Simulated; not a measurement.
Structure search: one AlCl2 candidate

Level of theory: DFT PBE+D3(BJ), scalar-relativistic, plane waves, PAW. Cutoff 420 eV, Gaussian smearing, Γ-centred meshes. Cell and atoms relax first on a coarse mesh and then on a finer one. In between, the cell is made exact in the group found at 0.06 Å. In metals the finer mesh still leaves noise of several meV/atom or more. The steps can't lower the symmetry of their start. No spin polarisation.

The cell of AlCl2 is invented: close-packed anion layers stacked AB, repeated with a shift to C, with sites between them filled layer by layer (R3m, No. 160) (elements of the layers in order: Cl Cl). Lengths were set from tabulated atomic sizes, so they are only a guess.

```cif
data_structure
_symmetry_space_group_name_H-M 'R3m:H'
_symmetry_Int_Tables_number 160
_cell_length_a 3.6340
_cell_length_b 3.6340
_cell_length_c 16.8034
_cell_angle_alpha 90.000
_cell_angle_beta 90.000
_cell_angle_gamma 120.000
_cell_volume 192.18
loop_
_atom_site_label
_atom_site_type_symbol
_atom_site_symmetry_multiplicity
_atom_site_Wyckoff_symbol
_atom_site_fract_x
_atom_site_fract_y
_atom_site_fract_z
_atom_site_occupancy
Al1 Al 3 a 0.66667 0.33333 0.20056 1
Cl1 Cl 3 a 0.00000 0.00000 0.00000 1
Cl2 Cl 3 a 0.33333 0.66667 0.15542 1
```

The zero of energy is the elements' standard structures at the same level (Cl₂ as a molecule); no fitted shifts are applied.

Question: Describe the relaxed structure.

Answer: The symmetry stays R3m (No. 160). The volume per atom grows by 31.6 %, from 21.4 to 28.1 Å³. The shortest distance goes from 2.23 Å (Al–Cl) to 2.14 Å (Al–Cl). The ratio c/a of the conventional cell changes by a factor of 0.80. The energy falls by about 0.32 eV/atom (the start's value is from the coarse mesh). Conventional cell: a = 4.283 Å, c = 15.916 Å. Al is surrounded by 1 Cl at 2.14 Å and 3 Cl at 2.53 Å; Cl on its first site is surrounded by 1 Al at 2.14 Å; Cl on its second site has 3 Al at 2.53 Å.

```
Al Cl
1.0
     2.14152    1.23641    5.30536
    -2.14152    1.23641    5.30536
     0.00000   -2.47282    5.30536
Al Cl
1 2
Direct
  0.13761 0.13761 0.13761
  0.00308 0.00308 0.00308
  0.50333 0.50333 0.50333
```

Question: Give its energy and gap.

Answer: The energy over the elements is −0.85 eV/atom and the gap on the 12×12×12 mesh of the 3-atom cell is 0 eV (a metal).

A negative formation energy is needed for stability but isn't enough: competing phases decide.

The last run used Gaussian smearing of 0.10 eV. An odd number of electrons in the primitive cell allows no gap without spin; a larger cell or a magnetic state could open one. Symmetry constrained the relaxation, so the result can be a saddle point.

Wall time of the runs with 3 atoms in the input, where recorded: PBE+D3(BJ) single point, 1.4 s; PBE+D3(BJ) cell relaxation (2 runs), 13 to 61 s each. They ran on one thread of Intel Xeon 6975P-C (Granite Rapids). Launch command: `dft run input.yaml --threads 1 --pin off --max-ram 2560MiB --backend cpu --events-out ev --progress --plain --runs-dir out`. Each time covers all that its run computed. The hosts were shared with other jobs. The program was a development build.
